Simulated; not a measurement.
# Kick test of a cell of Mg2S

It was reached by relaxing an invented guess, and it needn't be the stable form of this composition.

Level of theory: DFT PBE, scalar-relativistic, plane waves, PAW. Settings: cutoff 420 eV, Γ-centred mesh 12×12×6 on the computed 3-atom cell, Gaussian smearing of 0.10 eV; no spin polarisation.

The cell below (3 atoms, space group P-3m1 (No. 164)) is relaxed within its symmetry.

```cif
data_structure
_symmetry_space_group_name_H-M 'P 1'
_symmetry_Int_Tables_number 1
_cell_length_a 3.6232
_cell_length_b 3.6232
_cell_length_c 5.5558
_cell_angle_alpha 90.007
_cell_angle_beta 90.007
_cell_angle_gamma 60.007
_cell_volume 63.17
loop_
_atom_site_label
_atom_site_type_symbol
_atom_site_fract_x
_atom_site_fract_y
_atom_site_fract_z
_atom_site_occupancy
Mg1 Mg 0.83337 0.83337 0.77476 1
Mg2 Mg 0.16663 0.16663 0.22524 1
S1 S 0.50000 0.50000 0.50000 1
```

For the test a repeat of it with 6 atoms (edges 3.62, 5.56, 6.28 Å) was strained at random (σ = 1.5 % a component), the atoms were moved at random (σ = 0.10 Å), and all was relaxed again on a coarse 6×4×4 mesh (in the run’s order of axes) with 0.20 eV smearing, with no symmetry imposed.

Question: What happens?

Answer: It returns, within 1 meV/atom of the unmoved cell on that mesh and with the same symmetry when read at 0.1 Å. No instability shows in this cell; modes of other wave vectors, which need another repeat, aren't tested.

Wall time of the runs, where recorded: PBE single point (6 atoms), 4.8 s; PBE cell relaxation (2 runs, 3 to 6 atoms), 38 to 54 s each. They ran on one thread of Intel Xeon 6975P-C (Granite Rapids). Launch command: `dft run input.yaml --threads 1 --pin off --max-ram 2560MiB --backend cpu --events-out ev --progress --plain --runs-dir out`. This isn't a like-for-like benchmark. The hosts were shared, so the times are rough. The program was a development build.
